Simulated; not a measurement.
**115In NMR of the central transition in CdIn₂O₄**

Cell: a Materials Project structure (computed, not necessarily an observed phase), its atoms then relaxed with PBE in this cell.

Space group Fd-3m:1 (No. 227); a = 9.2220 Å.

| site | Wyckoff | site symmetry | x | y | z |
| --- | --- | --- | --- | --- | --- |
| Cd | 8a | -43m | 0.7500 | 0.7500 | 0.2500 |
| In | 16d | .-3m | 0.1250 | 0.3750 | 0.8750 |
| O | 32e | .3m | 0.3624 | 0.3624 | 0.8624 |

One atom of each set is listed; the run and its k-mesh use a cell of 14 atoms with edges of 6.52, 6.52, 6.52 Å.

Method: Kohn–Sham DFT, r2SCAN, plane waves and PAW, scalar-relativistic, 500 eV cutoff, Γ-centred 5×5×5 k-points, Fermi–Dirac smearing 0.02 eV.

115In has I = 9/2 and Q = 772.0 mb (Pyykkö 2018); at 23.5 T its Larmor frequency is ν₀ = 220.6 MHz (from the bare nuclear moment; shielding lowers the observed one by a per cent or two). Only the quadrupole interaction is simulated: positions count from each site's isotropic chemical shift, and shift anisotropy, dipolar and J coupling are left out.

(1) Simulate the second-order pattern (static powder, Gaussian broadening 10 kHz) of site In (6 O at 2.20 Å).

Results:

(1) The calculation gives C_Q = -88.0 MHz and η = 0.00, so ν_Q = 3.67 MHz and the centre of gravity lies at -221 ppm (-48.8 kHz).

```tsv
offset (kHz)	height
-176.7	1
-164.5	83
-152.2	100
-139.9	63
-127.6	51
-115.4	44
-103.1	40
-90.8	38
-78.5	36
-66.2	35
-54.0	33
-41.7	33
-29.4	32
-17.1	32
-4.9	31
7.4	26
19.7	27
32.0	29
44.2	31
56.5	36
68.8	44
81.1	71
93.3	59
105.6	1
```

An axis of threefold or higher order runs through In, so V_zz lies along it and η is zero.

Without spin–orbit coupling (the program notes it for In) the gradients can shift by some per cent, and by up to a factor of two, as the program warns.

Timing: the run behind this (14 atoms in its input) needed 18 s of wall time on one thread of Intel Xeon 6975P-C (Granite Rapids). Launch command: `dft run input.yaml --threads 1 --pin off --max-ram 2560MiB --backend cpu --events-out ev --progress --plain --runs-dir out`. The host was shared, and the program was a development build.
